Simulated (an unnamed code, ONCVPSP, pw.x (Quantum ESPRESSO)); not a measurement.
Equation-of-state test of one ONCV potential (copper)

copper, optimised norm-conserving Vanderbilt (ONCV), made with ONCVPSP 4.0.1.1 (patched build) (PBEsol, scalar-relativistic). Core [Ne], reference 3s2 3p6 3d10 4s1. Waves: 3s+4s: rc 1.30 bohr, ncon 3, nbas 7, qcut 12.1 1/bohr, 2 projectors; 3p: rc 1.05 bohr, ncon 5, nbas 10, qcut 14.1 1/bohr, 2 projectors, debl 0.8 Ha; 3d: rc 1.35 bohr, ncon 5, nbas 10, qcut 11.8 1/bohr, 2 projectors, debl 3.7 Ha. Local part: polynomial inside 0.80 bohr (lpopt 5, dvloc0 0 Ha). Core correction: none.

In the p channel the program set the typed energies aside and used -2.646, 0.250 Ha.

Atomic tests: cutoffs needed: 58 Ha and 65 Ha (the cutoffs (Ha) at which the residual kinetic energy of the hardest occupied pseudo-wave falls to 1 and 0.1 mHa per electron); ghost test: no bound ghost flagged; no localised positive-energy state flagged; configuration tests: 1 of 4 tests not solved or not reliable.

Crystal test: fcc Cu in pw.x 7.5, no spin, 16³ k-points, Fermi–Dirac smearing 0.01 Ry, cutoffs 155/620 Ry. The reference is all-electron LAPW (unnamed code) with the same functional, mesh and smearing; V0 and B0 come from Birch–Murnaghan fits to the pressures at five volumes. Errors are pseudo minus all-electron; Δ is the rms difference of the E(V) curves that follow from these fits, minima aligned, over ±6 % about the mean V0. Mesh and smearing are coarse, so the numbers serve the comparison and aren't converged zero-temperature values; the lattice is a test structure that the element need not adopt.

| V (Å³/atom) | P all-electron (GPa) | P pseudo (GPa) |
| --- | --- | --- |
| 10.789 | 9.10 | 18.55 |
| 11.073 | 3.92 | 13.40 |
| 11.357 | -0.53 | 7.75 |
| 11.641 | -4.36 | 2.42 |
| 11.925 | -7.66 | -2.22 |

All-electron: a0 = 3.564 Å (V0 = 11.32 Å³/atom), B0 = 167.7 GPa.

Pseudopotential: mean pressure error (GPa): +7.89; a0 (Å): 3.613; a0 error (%): +1.36; B0 error (%): +22.4; Δ (meV/atom): 18.5. This is a poor potential for the solid. Atomic configuration tests: 1 of 4 tests not solved or not reliable.

Q: At the middle volume, how do free energy and pressure move when the wave cutoff is lowered (ecutrho kept at four times it)?

A:

```
cutoff (Ry)  shift of F (meV/atom)  shift of P (GPa)
         70               +35672.2          -1694.45
         93                +5025.7           -446.63
        124                  +79.7            -15.99
```

The run at the middle volume (145 k-points, 10 iterations) took about 2.8 min on one core of a shared host (Neoverse-N1, 64 threads, 124 GiB, load 49).
